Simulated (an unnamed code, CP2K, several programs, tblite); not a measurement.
Energy against volume for LiTlTe2, ordered on the wurtzite lattice (P3m1) with 4 atoms a cell, at fixed shape and fractional coordinates, computed by several methods (PBE and r2SCAN, where shown, with plane waves in the unnamed code); the cell shown is that of r2SCAN. With free coordinates or axes held, a curve is too stiff, and on another method's shape its minimum isn't the method's own volume. The symmetry is P3m1 (No. 156, trigonal); a = 4.608 Å, c = 7.466 Å in the conventional setting, 34.32 Å³ an atom. Li is surrounded by 4 Te at 2.70–2.93 Å; Tl is surrounded by 4 Te at 2.76–2.97 Å; Te is surrounded by 1 Li at 2.93 Å and 3 Tl at 2.97 Å; Te is surrounded by 3 Li at 2.70 Å and 1 Tl at 2.76 Å. Simulation only: spin-unpolarised, and no claim that this is the phase found in nature. Energies count from each curve's lowest point; fits are third-order Birch-Murnaghan.

```
Li Tl Te
1.0
     4.60770    0.00000    0.00000
    -2.30385    3.99039    0.00000
     0.00000    0.00000    7.46617
Li Tl Te
1 1 2
Direct
  0.33333 0.66667 0.96179
  0.66667 0.33333 0.53242
  0.33333 0.66667 0.35418
  0.66667 0.33333 0.90161
```

r2SCAN, on the shape of its own relaxed cell:
```
V (Å³/atom)  E (meV/atom)
     32.260         12.81
     33.290          3.01
     34.319          0.00
     35.349          2.68
     36.378         10.14
```
V₀ = 34.32 Å³ an atom and B₀ = 29 GPa.

Task: GFN1-xTB (tblite), on the shape of the cell shown, as a cluster of 72 atoms at the zone centre, gives
```tsv
V (Å³/atom)	E (meV/atom)
30.201	83.85
32.260	17.96
34.319	0.00
36.378	12.93
38.438	49.57
```
What equilibrium volume and bulk modulus follow?

Result: V₀ = 34.35 Å³ an atom and B₀ = 41 GPa.

PBE/DZVP (CP2K), on the shape of the cell shown:

| V (Å³/atom) | E (meV/atom) |
| --- | --- |
| 30.201 | 99.85 |
| 32.260 | 35.33 |
| 34.319 | 5.38 |
| 36.378 | 0.00 |
| 38.438 | 12.06 |

V₀ = 35.89 Å³ an atom and B₀ = 25 GPa.

light PBE (260 eV, its own mesh), on the shape of the cell shown:
```csv
V (Å³/atom),E (meV/atom)
31.574,72.27
32.946,29.96
34.319,16.17
35.692,10.14
37.065,0.00
38.438,24.85
```
The points scatter about a smooth fit, as a low cutoff and a light mesh can make them, so no fit is quoted.

Task: GFN2-xTB (tblite), on the shape of the cell shown, as a cluster of 72 atoms at the zone centre, gives
```
V (Å³/atom)  E (meV/atom)
     30.201         91.01
     32.260         26.64
     34.319          0.00
     36.378          0.16
     38.438         20.61
```
What equilibrium volume and bulk modulus follow?

Result: V₀ = 35.29 Å³ an atom and B₀ = 31 GPa.

Wall-clock times, where recorded: PBE single point in the unnamed code (6 runs, 4 atoms), 0.9 to 1.4 s each on 2 threads; r2SCAN single point in the unnamed code (5 runs, 4 atoms), 8.9 to 10 s each on 2 threads. They ran on Arm Neoverse V1. The hosts were shared with other jobs. The unnamed code was a development build.
